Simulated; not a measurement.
## Calculated ⁴¹K NMR of the central transition for K3SnHF8

Cell: an entry of the Crystallography Open Database (COD), ions relaxed with PBE at fixed cell.

```cif
data_K3SnHF8
_symmetry_space_group_name_H-M 'C2/c'
_symmetry_Int_Tables_number 15
_cell_length_a 8.7630
_cell_length_b 14.0700
_cell_length_c 6.8280
_cell_angle_alpha 90.000
_cell_angle_beta 93.080
_cell_angle_gamma 90.000
loop_
_atom_site_label
_atom_site_type_symbol
_atom_site_symmetry_multiplicity
_atom_site_Wyckoff_symbol
_atom_site_fract_x
_atom_site_fract_y
_atom_site_fract_z
K1 K 8 f 0.2198 0.1006 0.7954
K5 K 4 e 0.5000 0.8537 0.7500
Sn Sn 4 e 0.5000 0.6819 0.2500
H H 4 b 0.5000 0.0000 0.0000
F11 F 4 e 0.5000 0.5403 0.2500
F13 F 8 f 0.5411 0.6848 0.5406
F17 F 8 f 0.3748 0.0054 0.5368
F21 F 4 e 0.5000 0.8237 0.2500
F23 F 8 f 0.2207 0.1868 0.1955
```

One atom of each set is listed; the run and its k-mesh use a cell of 26 atoms with edges of 8.29, 8.29, 6.83 Å.

Computed with an electronic-structure code: DFT, PBE, plane waves and PAW, scalar-relativistic, 550 eV cutoff, Γ-centred 3×3×4 k-points, Fermi–Dirac smearing 0.02 eV.

⁴¹K has I = 3/2 and Q = 73.40 mb (Pyykkö 2018); at 9.4 T its Larmor frequency is ν₀ = 10.3 MHz. Only the quadrupole interaction is simulated: positions count from each site's isotropic chemical shift, and shift anisotropy, dipolar and J coupling are left out.

(1) Simulate the second-order pattern (static powder, Gaussian broadening 4 kHz) of site K1 (8 F at 2.56–3.04 Å).

Answers

(1) The calculation gives C_Q = -3.37 MHz and η = 0.38, so ν_Q = 1.68 MHz and the centre of gravity lies at -2823 ppm (-29.0 kHz).

offset (kHz), height and a bar:
```
   -139.1          0 
   -132.1          1 
   -125.1         32 ##########
   -118.1         44 #############
   -111.1         46 ##############
   -104.1         48 ##############
    -97.1         51 ###############
    -90.1         54 ################
    -83.1         58 #################
    -76.1         63 ###################
    -69.1         71 #####################
    -62.1         87 ##########################
    -55.2        100 ##############################
    -48.2         77 #######################
    -41.2         69 #####################
    -34.2         65 ###################
    -27.2         62 ###################
    -20.2         60 ##################
    -13.2         60 ##################
     -6.2         60 ##################
      0.8         58 #################
      7.8         48 ##############
     14.8         51 ###############
     21.8         57 #################
     28.8         67 ####################
     35.8         99 ##############################
     42.8         80 ########################
     49.7         51 ###############
     56.7         44 #############
     63.7         31 #########
     70.7          1 
     77.7          0
```

With ν_Q/ν₀ up to 0.21, terms beyond second order are no longer negligible.

Time and hardware: the run behind this (26 atoms in its input) took 1.8 min on one thread of Arm Neoverse V2. The command was `dft run input.yaml --threads 1 --pin off --max-ram 3072MiB --backend cpu --events-out ev --progress --plain --runs-dir out`. The host was shared, and the program was a development build.
